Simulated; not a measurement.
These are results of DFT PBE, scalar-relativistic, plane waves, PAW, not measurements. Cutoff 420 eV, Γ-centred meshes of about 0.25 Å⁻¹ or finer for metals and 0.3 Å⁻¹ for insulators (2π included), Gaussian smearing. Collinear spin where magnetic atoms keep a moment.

Temperature and zero-point effects are left out.

Compare these two cells of MoIr₃, each relaxed at this level.

A. (no moments)

```
Mo Ir
1.0
     4.38612    0.00000    0.00000
     0.00000    5.54352    0.00000
     0.00000    0.00000    4.82987
Mo Ir
2 6
Direct
  0.50000 0.50000 0.66737
  0.00000 0.00000 0.33263
  0.00000 0.75406 0.83048
  0.50000 0.74594 0.16952
  0.50000 0.25406 0.16952
  0.00000 0.24594 0.83048
  0.00000 0.50000 0.33435
  0.50000 0.00000 0.66565
```

B. (no moments)

```
Mo Ir
1.0
     3.88663    0.00000    0.00000
     0.00000    3.88663    0.00000
     0.00000    0.00000    3.88663
Mo Ir
1 3
Direct
  0.50000 0.50000 0.50000
  0.00000 0.50000 0.00000
  0.00000 0.00000 0.50000
  0.50000 0.00000 0.00000
```

Question: Which form is favoured at zero pressure, and by what margin per atom?

Answer: A is lower, by 43 meV/atom. A has Mo and Ir ordered on hcp sites, space group Pmmn (No. 59), 14.7 Å³/atom and no gap on its mesh; B has the Cu3Au (L1_2) type, space group Pm-3m (No. 221), 14.7 Å³/atom and no gap. In A, around Mo lie 12 Ir at 2.72–2.78 Å; Ir on a site of symmetry m is surrounded by 8 Ir at 2.70–2.82 Å and 4 Mo at 2.72–2.78 Å; Ir on a site of symmetry mm2 is surrounded by 8 Ir at 2.70–2.81 Å and 4 Mo at 2.72–2.77 Å. In B, Mo has 12 Ir at 2.75 Å; around Ir lie 4 Mo at 2.75 Å and 8 Ir at 2.75 Å. Both come from trial cells of a structure search, whose lowest cell (Ni3Sn (D0_19) type, P6_3/mmc, 14.6 Å³/atom) lies 26 meV/atom below the lower of the two. The part of the Crystallography Open Database at hand lists MoIr3 in space group No. 194, which no cell shown has.

Spin–orbit coupling, which can matter for Ir, is left out. Trial moments fell under 0.15 μB along the way in Pmmn and Pm-3m; another start might hold them. With atoms moved at random, A and B came back. Some structure types and database cells were kept out of the candidates from the start, so a known form may be missing.

Wall time of the runs with 4 to 8 atoms in the input, where recorded: PBE single point (2 runs), 3.6 to 38 s each; PBE cell relaxation (3 runs), 23 s to 1.8 min each. They ran on one thread of Intel Xeon Platinum 8488C (Sapphire Rapids). Launch command: `dft run input.yaml --threads 1 --pin off --max-ram 2560MiB --backend cpu --events-out ev --progress --plain --runs-dir out`. The times give a sense of scale, and aren't a controlled comparison. The hosts were shared with other jobs. The program was a development build.
